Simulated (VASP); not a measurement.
Write the native input for VASP 6.6.1 that does the following.

| Quantity | Value |
| --- | --- |
| Task | relaxation of the atoms |
| Functional | PBE |
| Potentials or basis | VASP PAW PBE potentials, release 64 (W_sv, C) |
| Cutoff | 520 eV |
| k mesh | 13 × 13 × 1 |
| Occupations | methfessel-paxton, width 0.1 eV |
| Spin | no spin polarisation |
| Dipole correction | yes |
| Atoms held fixed (from 0) | [0] |
| Further INCAR settings | ALGO = Normal; EDIFF = 1e-06; IBRION = 2; EDIFFG = -0.02; NSW = 90 |

The structure of W3C2 lies in POSCAR:

```
W3C2
1.0
    1.4613884900      2.5311991400      0.0000000000
   -2.9227769700      0.0000000000      0.0000000000
    0.0000000000      0.0000000000     20.7044543700
W C
3 2
Selective dynamics
Direct
    0.0000000000      0.0000000000      0.3622408900  F F F
    0.0000000000      0.0000000000      0.5000000000  T T T
    0.0000000000      0.0000000000      0.6377591100  T T T
    0.6666670000      0.3333330000      0.4311204500  T T T
    0.6666670000      0.3333330000      0.5688795500  T T T
```

The cell was built by a generator and needn't be a form met in nature.

One way to write it, as run:

INCAR

```
  ALGO = Normal
  DIPOL = 0.5 0.5 0.500
  EDIFF = 1E-6
  EDIFFG = -0.02
  ENCUT = 520
  GGA = PE
  IBRION = 2
  IDIPOL = 3
  ISIF = 2
  ISMEAR = 1
  KPAR = 2
  LASPH = True
  LCHARG = False
  LDIPOL = True
  LREAL = False
  LWAVE = False
  NELM = 120
  NSW = 90
  PREC = Accurate
  SIGMA = 0.1
```

KPOINTS

```
k-points
0
Gamma
  13 13 1
```

Potentials or basis: VASP PAW PBE potentials, release 64 (W_sv, C).

Run with:

```bash
$ cat potpaw_PBE.64/W_sv/POTCAR potpaw_PBE.64/C/POTCAR > POTCAR
$ mpirun -np 2 vasp_std > vasp.out
```

Results of the run:

```
Energy gained by relaxing : 14.8 meV/atom
Ionic steps               : 9
Band gap on the k mesh    : none (metal or under the smearing width)
```

It took 4.3 min on 2 MPI ranks on Intel(R) Xeon(R) 6975P-C (Granite Rapids), on a shared host, peak memory 0.33 GiB a rank.
